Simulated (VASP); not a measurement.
The system is TiRuN2.

```
Ti Ru N
1.0
     3.25216    0.00000    0.00000
    -1.62608    2.81645    0.00000
     0.00000    0.00000    5.11418
Ti Ru N
1 1 2
Direct
  0.00000 0.00000 0.98799
  0.33333 0.66667 0.37227
  0.33333 0.66667 0.75243
  0.66667 0.33333 0.25931
```

The cell was built by a generator and needn't be a form met in nature.

| Item | Value |
| --- | --- |
| Program | VASP 6.6.1 |
| Task | relaxation of cell and atoms |
| Functional | PBE |
| Potentials or basis | VASP PAW PBE potentials, release 64 (Ti_sv, Ru_pv, N) |
| Cutoff | 520 eV |
| k mesh | 5 × 5 × 3 |
| Occupations | gaussian, width 0.15 eV |
| Spin | no spin polarisation |

At the start: pressure -8.0 GPa; volume 11.71 Å³/atom.

**Question.** Where does the relaxation end?

**Answer.** Over 16 steps the energy falls by 247.6 meV/atom and the volume is 10.77 Å³/atom (-8.1 %); space group P3m1 (No. 156, to 0.05 Å).

Step by step:
```csv
step,energy change (eV),largest force (eV/Å),pressure (GPa),volume (Å³)
1,0.0000,2.8580,-7.99,46.84
2,-0.7775,1.0262,5.58,42.99
3,-0.7914,0.9570,8.39,42.51
4,-0.8322,0.5185,-9.14,45.34
5,-0.8730,0.3748,-2.65,44.12
6,-0.9131,0.4323,-0.98,43.68
7,-0.8853,1.5025,5.03,42.29
8,-0.9437,0.8524,0.43,43.28
9,-0.9444,1.1465,2.48,42.79
10,-0.9512,1.0071,1.39,43.04
11,-0.9675,0.6938,0.39,43.02
12,-0.9677,0.6639,0.29,43.02
13,-0.9798,0.4168,0.10,43.06
14,-0.9896,0.1249,-0.41,43.14
15,-0.9898,0.1219,-0.38,43.15
16,-0.9905,0.0344,0.13,43.07
```

Final structure:
```cif
data_structure
_symmetry_space_group_name_H-M 'P 1'
_symmetry_Int_Tables_number 1
_cell_length_a 3.0672
_cell_length_b 3.0672
_cell_length_c 5.2863
_cell_angle_alpha 90.000
_cell_angle_beta 90.000
_cell_angle_gamma 120.000
_cell_volume 43.07
loop_
_atom_site_label
_atom_site_type_symbol
_atom_site_fract_x
_atom_site_fract_y
_atom_site_fract_z
_atom_site_occupancy
Ti1 Ti 0.00000 0.00000 0.96093 1
Ru1 Ru 0.33333 0.66667 0.40388 1
N1 N 0.33333 0.66667 0.78701 1
N2 N 0.66667 0.33333 0.22019 1
```

Caveat: the k mesh is coarse (spacing up to 0.45 Å⁻¹), so the values aren't converged.

The PBE cell relaxation behind this (4 atoms in its input) took 60 s of wall time on one MPI rank of Intel Xeon 6975P-C (Granite Rapids). The command was `mpirun -np 1 vasp_std > vasp.out`. The host was shared with other jobs.
